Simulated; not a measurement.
## Slab of fcc Al (110), 4 layers

The slab is cut from the fcc crystal, the stable phase, as relaxed on PAW files (16.50 Å³/atom), with 16 Å of vacuum and a dipole correction:

```
CELL_PARAMETERS angstrom
2.85749 0.00000 0.00000
0.00000 4.04109 0.00000
0.00000 0.00000 20.28620
ATOMIC_POSITIONS crystal
Al 0.25000 0.25000 0.39436
Al 0.75000 0.75000 0.46479
Al 0.25000 0.25000 0.53521
Al 0.75000 0.75000 0.60564
```

All numbers are PBE results (scalar-relativistic) from the program, with a Γ-centred 13×9×1 k mesh, Fermi–Dirac smearing of 0.08 eV, no spin polarisation. Methods: LAPW: all electrons, basis error target 1 meV/atom; PAW: frozen-core files, cutoff 420 eV.

The bulk energy comes from a cell in the slab's orientation on a 13×9×13 mesh. The surface energy is (E(slab) − N·E(bulk))/2A at zero smearing, the mean of both faces; thin slabs carry quantum-size effects.

Q: As cut, the LAPW slab lies 1.317 eV above 4 atoms of bulk. What surface energy is that?

A: Over two faces of 11.55 Å² it is 57.0 meV/Å², and times 16.02 J/m² per eV/Å² that gives γ = 0.914 J/m².

Q: What do relaxation and the other method give, and what work function comes out?

A: 

| method | γ as cut (J/m²) | γ relaxed (J/m²) | Φ as cut (eV) | Φ relaxed (eV) |
| --- | --- | --- | --- | --- |
| LAPW | 0.914 | 0.904 | 4.12 | 4.18 |
| PAW | 0.914 | 0.905 | 4.12 | 4.18 |

Q: How do the spacings between the planes relax?

A: From the bottom face up: d12 -5.9 % of 1.429 Å, d23 +7.1 % of 1.429 Å, d34 -5.9 % of 1.429 Å.

Q: A field of 0.2 V/Å is applied along the normal, atoms held. What follows?

A: LAPW finds an induced dipole of 0.0945 e·Å a cell (PAW 0.0946), that is 7.40 Å for 4πα over the area, against 4.22 Å between the outer atoms.

Q: What changes if the images along the normal are cut off in place of the dipole correction?

A: LAPW then gives: no gap, work function 4.18 eV; PAW: no gap, work function 4.18 eV.

Q: A 2p core hole is made on one atom of each kind in every 1×1 cell (PAW hole dataset, neutral cell, valence without spin). What does it cost by layer?

A: layer 1 72.91 eV, layer 2 72.97 eV. Shifts between layers mean more than the absolute values, and a whole layer of holes screens otherwise than one hole.

Q: In the relaxed 1×1 cell, replace the outer, then the middle Al by Si, which changes a whole layer. What shift does this Z+1 picture give?

A: E(outer) − E(middle) = -0.14 eV by LAPW and -0.13 eV by PAW; a positive value puts the surface line at higher binding energy.

Time and hardware: 15 timed runs behind this (inputs of 2 to 4 atoms) took 2.1 to 50 s of wall time each (median 24 s), on one thread of Arm Neoverse V2. Launch command: `dft run input.yaml --threads 1 --pin off --max-ram 3584MiB --backend cpu --events-out ev --progress --plain --runs-dir out`. The hosts were shared, so the times are rough. The program was a development build.
